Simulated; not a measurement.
## Calculated gradients around a point defect for CaO with Sb replacing Ca

Defect: Sb replacing Ca, cell charge +1, 54 atoms; a supercell of CaO (rock salt type, Fm-3m) built from an entry of the Crystallography Open Database (COD), with the ions relaxed around the defect (PBE).

Space group Fm-3m (No. 225); a = 14.4390 Å.

```csv
site,Wyckoff,site symmetry,x,y,z
Sb,4a,m-3m,0.0000,0.0000,0.0000
Ca2,48h,m.m2,0.1679,0.1679,0.0000
Ca5,32f,.3m,0.3332,0.1668,0.1668
Ca15,24e,4m.m,0.5000,0.5000,0.3344
O28,32f,.3m,0.1663,0.1663,0.1663
O30,24e,4m.m,0.5000,0.5000,0.1649
O32,48i,m.m2,0.5000,0.3335,0.3335
O41,4b,m-3m,0.5000,0.5000,0.5000
```

One atom of each set is listed; the run and its k-mesh use a cell of 54 atoms with edges of 10.21, 10.21, 10.21 Å.

Level of theory: DFT, r2SCAN, plane waves and PAW, scalar-relativistic, 500 eV cutoff, Γ-centred 2×2×2 k-points, Fermi–Dirac smearing 0.01 eV, cell charge +1.

V_zz is the principal component of the electric field gradient with the largest magnitude, η = (V_xx − V_yy)/V_zz and C_Q = eQV_zz/h.

Moments used: Q(121Sb) = -543.0 mb; Q(17O) = -25.58 mb; Q(43Ca) = -40.80 mb.

(1) What gradients do the nuclei at and around the defect feel?

Answers

(1) The run is not spin-polarised.

```json
{"site": "Sb", "atoms alike": "1", "distance (Å)": "0.00", "to the next image (Å)": "10.21", "V_zz (10²¹ V/m²)": "0.00", "η": "–", "C_Q (MHz)": "0"}
{"site": "O30", "atoms alike": "6", "distance (Å)": "2.38", "to the next image (Å)": "8.69", "V_zz (10²¹ V/m²)": "4.18", "η": "0.00", "C_Q (MHz)": "-2.59"}
{"site": "Ca2", "atoms alike": "12", "distance (Å)": "3.43", "to the next image (Å)": "6.78", "V_zz (10²¹ V/m²)": "-0.53", "η": "0.56", "C_Q (MHz)": "0.527"}
{"site": "O28", "atoms alike": "8", "distance (Å)": "4.16", "to the next image (Å)": "7.23", "V_zz (10²¹ V/m²)": "0.031", "η": "0.00", "C_Q (MHz)": "-0.019"}
{"site": "Ca15", "atoms alike": "6", "distance (Å)": "4.83", "to the next image (Å)": "7.61", "V_zz (10²¹ V/m²)": "0.95", "η": "0.00", "C_Q (MHz)": "-0.942"}
{"site": "O32", "atoms alike": "12", "distance (Å)": "5.38", "to the next image (Å)": "5.38", "V_zz (10²¹ V/m²)": "0.099", "η": "0.22", "C_Q (MHz)": "-0.061"}
{"site": "Ca5", "atoms alike": "8", "distance (Å)": "5.89", "to the next image (Å)": "5.89", "V_zz (10²¹ V/m²)": "0.021", "η": "0.00", "C_Q (MHz)": "-0.021"}
{"site": "O41", "atoms alike": "1", "distance (Å)": "7.22", "to the next image (Å)": "7.22", "V_zz (10²¹ V/m²)": "0.00", "η": "–", "C_Q (MHz)": "0"}
```

In the pure host every site is cubic and has no gradient, so all of these come from the defect and its images; values under about 0.05 can also be noise of the relaxation.

The impurity has 6 O at 2.38 Å, 12 Ca at 3.43 Å.

The defect repeats with the cell of 54 atoms, so it feels its images. O32, Ca5 and O41 lie about as near to a second image as to the first, so V_zz and η there (zeros too) aren't those beside a lone defect. The relaxation keeps the site symmetry m-3m of the start, so the impurity can't leave its site; a start off the site could end lower. A uniform background compensates the cell's charge. Without spin–orbit coupling (the program notes it for Sb) the gradients can shift by some per cent, and by up to a factor of two, as the program warns.

The run behind this (54 atoms in its input) needed 3.7 min (wall time) on one thread of Intel Xeon Platinum 8259CL (Skylake/Cascade Lake), with a peak memory of 2.6 GiB. Command: `dft run input.yaml --threads 1 --pin off --max-ram 3072MiB --backend cpu --events-out ev --progress --plain --runs-dir out`. The machine was shared, and the program was a development build.
